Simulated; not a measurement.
input.yaml

```yaml
crystal:
  lattice:
    - [0.0, 2.0782552709, 2.0782552709]
    - [2.0782552709, 0.0, 2.0782552709]
    - [2.0782552709, 2.0782552709, 0.0]
  atoms:
    - { symbol: Au, position: [0.0, 0.0, 0.0] }
hamiltonian:
  xc: pbe0
  pseudopotentials:
    kind: paw
    paw:
      Au: "pseudopotentials/Au.paw"
basis:
  ecutwfc: 420
  fft_grid_basis: typed
kpoints:
  mp_grid: { grid: [7, 7, 7], shift: [0, 0, 0] }
magnetization:
  spin_polarized: false
scf:
  occupations: { method: fermi_dirac, width: 0.1 }
```

and its output:

```
Engine: dft, x86_64-unknown-linux-gnu
Pseudopotentials: kind: paw
Pseudopotential: Au, paw, valence charge 19, recommended cutoff 420 eV (normal) 
Functional definition: PBE0
  parameter a = 0.25
  parameter kappa = 0.804
  parameter beta = 0.06672455060314922
  exchange = (1 - a)*pbe_x(kappa = kappa, mu = beta*pi^2/3) + a*exact_x
  correlation = pbe_c(beta = beta)
Crystal: 1 atoms, lattice volume = 17.953 Å³
Basis set: ecut = 420 eV, 339 PW (Γ)
Bands: 14, of which v1, the nominal top of the filled ones, is band 10 counted from 1 (9 counted from 0)
Symmetry: 48 space group operations
Space group: Fm-3m (ITA 225), of the structure as read, at distance tolerance 2.6e-5 Å
k-points: 20 of 343
Non-local potential: Au, projectors of the file, l = 0: 3, l = 1: 2, l = 2: 2, l = 3: 1
PAW form: soft (Blöchl's): semilocal exchange-correlation on the pseudo side does not see the compensation charge
PAW frozen core: Au, regenerated for the run's functional, and the local potential with it (the file was generated under x = pbe(κ = 0.804, μ = 0.2195149727645171), c = pbe(β = 0.06672455060314922))
PAW one-centre angular grid: Au, 590 points (default); XC on 64 Gauss nodes
Initial density: superposition of atomic densities (neutral atoms: chi_scale 0, normalization atom), corrected by the library's trained network
Initial wavefunctions: pseudopotential atomic-orbital guess
Functional: x = pbe(κ = 0.804, μ = 0.2195149727645171), c = pbe(β = 0.06672455060314922), warm-up for x = 0.75 pbe(κ = 0.804, μ = 0.2195149727645171) + 0.25 exact, c = pbe(β = 0.06672455060314922)
SCF iter   1: F=—  HF=-13149.383697 eV  |F-HF|=—  |Δ(HF+E_count)|=         —  Δρ=4.56e-3  dr2=2.63e-3  ethr=1.77e-3  ⟨swp⟩=7.7  Hψ=1212  notcnv=0
SCF iter   2: F=—  HF=-13149.383157 eV  |F-HF|=—  |Δ(HF+E_count)|=   5.40e-4  Δρ=1.33e-3  dr2=2.71e-4  ethr=1.39e-5  ⟨swp⟩=3.0  Hψ=653  notcnv=0
iter 3 solved again at ethr=9.94e-8 eV; its pass at ethr=1.43e-6 eV (dr2=1.89e-5 eV) is discarded
SCF iter   3: F=—  HF=-13149.383122 eV  |F-HF|=—  |Δ(HF+E_count)|=   3.58e-5  Δρ=6.12e-4  dr2=1.89e-5  ethr=9.94e-8  ⟨swp⟩=2.0  Hψ=1021  notcnv=0
SCF iter   4: F=—  HF=-13149.383149 eV  |F-HF|=—  |Δ(HF+E_count)|=   2.76e-5  Δρ=5.73e-5  dr2=1.40e-7  ethr=9.94e-8  ⟨swp⟩=3.0  Hψ=519  notcnv=0
SCF iter   5: F=-13149.383150 eV  HF=-13149.383150 eV  |F-HF|=1.81e-9  |Δ(HF+E_count)|=   3.59e-7  Δρ=4.34e-6  dr2=6.84e-10  ethr=7.38e-10  ⟨swp⟩=3.0  Hψ=578  notcnv=0
SCF 1 converged in 5 iterations: F = -13149.383150 eV  dr2 = 6.84e-10
Initial density: handed on by an earlier stage of this run
Initial wavefunctions: those handed on with the density
Functional: x = 0.75 pbe(κ = 0.804, μ = 0.2195149727645171) + 0.25 exact, c = pbe(β = 0.06672455060314922)
Frozen-core exchange: fock
iter 1 solved again at ethr=1.63e-4 eV; its pass at ethr=1.00e-1 eV (dr2=3.09e-2 eV) is discarded
SCF iter   1: F=—  HF=-13149.470238 eV  |F-HF|=—  |Δ(HF+E_count)|=         —  Δρ=1.30e-2  dr2=3.24e-2  ethr=1.63e-4  ⟨swp⟩=2.9  Hψ=1151  notcnv=0
SCF iter   2: F=—  HF=-13149.459489 eV  |F-HF|=—  |Δ(HF+E_count)|=   1.07e-2  Δρ=4.51e-3  dr2=2.59e-3  ethr=1.57e-4  ⟨swp⟩=3.0  Hψ=664  notcnv=0
SCF iter   3: F=—  HF=-13149.459120 eV  |F-HF|=—  |Δ(HF+E_count)|=   3.69e-4  Δρ=1.91e-3  dr2=1.41e-3  ethr=7.83e-6  ⟨swp⟩=3.0  Hψ=538  notcnv=0
SCF iter   4: F=—  HF=-13149.459131 eV  |F-HF|=—  |Δ(HF+E_count)|=   1.12e-5  Δρ=8.88e-5  dr2=1.21e-3  ethr=8.92e-7  ⟨swp⟩=3.0  Hψ=498  notcnv=0
SCF iter   5: F=-13149.459132 eV  HF=-13149.459132 eV  |F-HF|=2.51e-8  |Δ(HF+E_count)|=   3.23e-7  Δρ=1.51e-5  dr2=3.02e-8  ethr=4.65e-9  ⟨swp⟩=3.1  Hψ=642  notcnv=0
SCF 2 converged in 5 iterations: F = -13149.459132 eV  dr2 = 3.02e-8
hybrid outer 1: dexx = +5.913e-3 eV, tail = 2.88e-3 eV
Frozen-core exchange: fock
SCF iter   1: F=—  HF=-13149.466114 eV  |F-HF|=—  |Δ(HF+E_count)|=         —  Δρ=1.94e-3  dr2=7.57e-4  ethr=7.57e-5  ⟨swp⟩=2.3  Hψ=569  notcnv=0
iter 2 solved again at ethr=6.89e-9 eV; its pass at ethr=3.66e-6 eV (dr2=1.31e-6 eV) is discarded
SCF iter   2: F=—  HF=-13149.465861 eV  |F-HF|=—  |Δ(HF+E_count)|=   2.54e-4  Δρ=1.63e-4  dr2=3.17e-5  ethr=6.89e-9  ⟨swp⟩=2.8  Hψ=1113  notcnv=0
SCF iter   3: F=-13149.465992 eV  HF=-13149.466007 eV  |F-HF|=1.52e-5  |Δ(HF+E_count)|=   1.46e-4  Δρ=3.09e-4  dr2=2.00e-5  ethr=6.89e-9  ⟨swp⟩=3.9  Hψ=705  notcnv=0
SCF 3 stopped early in 3 iterations: F = -13149.465992 eV  dr2 = 2.00e-5
hybrid outer 2: dexx = +1.741e-4 eV, tail = 4.26e-5 eV, Δε = 6.72e-2 eV (about 1.10e-2 eV left of the loop's levels)
Frozen-core exchange: fock
SCF iter   1: F=—  HF=-13149.465875 eV  |F-HF|=—  |Δ(HF+E_count)|=         —  Δρ=3.08e-5  dr2=4.03e-6  ethr=1.12e-6  ⟨swp⟩=2.4  Hψ=570  notcnv=0
SCF iter   2: F=—  HF=-13149.466002 eV  |F-HF|=—  |Δ(HF+E_count)|=   1.27e-4  Δρ=6.18e-5  dr2=7.13e-7  ethr=4.13e-10  ⟨swp⟩=3.5  Hψ=707  notcnv=0
iter 3 solved again at ethr=1.02e-12 eV; its pass at ethr=4.13e-10 eV (dr2=1.94e-10 eV) is discarded
SCF iter   3: F=-13149.466002 eV  HF=-13149.466002 eV  |F-HF|=1.33e-10  |Δ(HF+E_count)|=   2.51e-7  Δρ=2.55e-6  dr2=1.51e-8  ethr=1.02e-12  ⟨swp⟩=3.0  Hψ=1308  notcnv=0
SCF 4 converged in 3 iterations: F = -13149.466002 eV  dr2 = 1.51e-8
hybrid outer 3: dexx = +5.326e-7 eV, tail = 3.22e-8 eV, Δε = 8.48e-3 eV (about 4.85e-4 eV left of the loop's levels)
hybrid SCF converged: 3 outer / 11 inner (+5 warm-up), last move |dexx| = 5.33e-7 eV, tail = 3.22e-8 eV
Stability not checked: this state was not tested for a lower state beside it, because the functional holds exact exchange (a hybrid, or Hartree-Fock), whose exchange loop this test does not read (fock_operator; see scf.lower_state_search)
Free energy (F): -13149.466002 eV
Frozen-core exchange: fock
Harris-Foulkes:  -13149.466002 eV  (|F-HF|=1.33e-10)
Internal energy: -13149.463621 eV  (E = F + TS)
E sigma→0 (E₀):  -13149.464812 eV
Entropy (-TS):   -0.002381 eV (-2.381 meV/atom)
Fermi energy:    18.840856 eV
--- Per-component energies (eV) ---
  E_band       = -281.085253
  E_kinetic    = 604.996557
  E_local      = -1786.181957  (includes V_loc(G=0)·N_el)
  E_nonlocal   = 76.396476
  E_hartree    = 758.624093
  E_xc         = -175.441198
  E_vxc        = -211.519132  (∫ρ·V_xc dr)
  E_exx        = -78.871412  (= α·E_x^exact, valence–valence)
  E_paw        = -9680.075339  (= ΣΔE_a)
  E_vpaw       = -324.285068  (= ΣTr[D̂ρ^β])
  E_aug_tail   = 0.001398  (compensation charges beyond the density's cutoff)
  E_ewald      = -2866.991433
  E_core_change = -1.920805  (= ΣΔE_core)
  E_smearing   = -0.002381  (= −TS)
  E_closure    = 0.000000  (closes the sum)
  Σ components = -13149.466002   (vs F -13149.466002, Δ=1.82e-12)
--- Band table (eV; the first three rows and the last of 20) ---
  k-point 0: bands = ["-91.2247", "-41.3459", "-41.3459", "-41.3459", "8.2899", "13.0711", "13.0711", "13.0711", "14.5256", "14.5256", "34.7644", "38.7025"]
  k-point 1: bands = ["-91.2225", "-41.3853", "-41.3524", "-41.3524", "9.0361", "12.9147", "13.2761", "13.2761", "14.4778", "14.4778", "34.9561", "35.8645"]
  k-point 2: bands = ["-91.2186", "-41.4777", "-41.3682", "-41.3682", "10.4247", "13.2977", "13.2977", "13.4868", "14.9251", "14.9251", "29.7886", "35.4906"]
  k-point 19: bands = ["-91.2116", "-41.5039", "-41.4905", "-41.4253", "11.8073", "12.3310", "13.1718", "14.5507", "15.9409", "23.7540", "25.6899", "26.9544"]
  guard bands above this table: 2 of the run's 14 bands. The solve was not asked for them (output.publish_guard_bands: true or output.eigenvalues: true publishes all)
```

Cost: the run behind this took 4.3 s (wall time) on 4 threads (processor not recorded). The program was a development build.
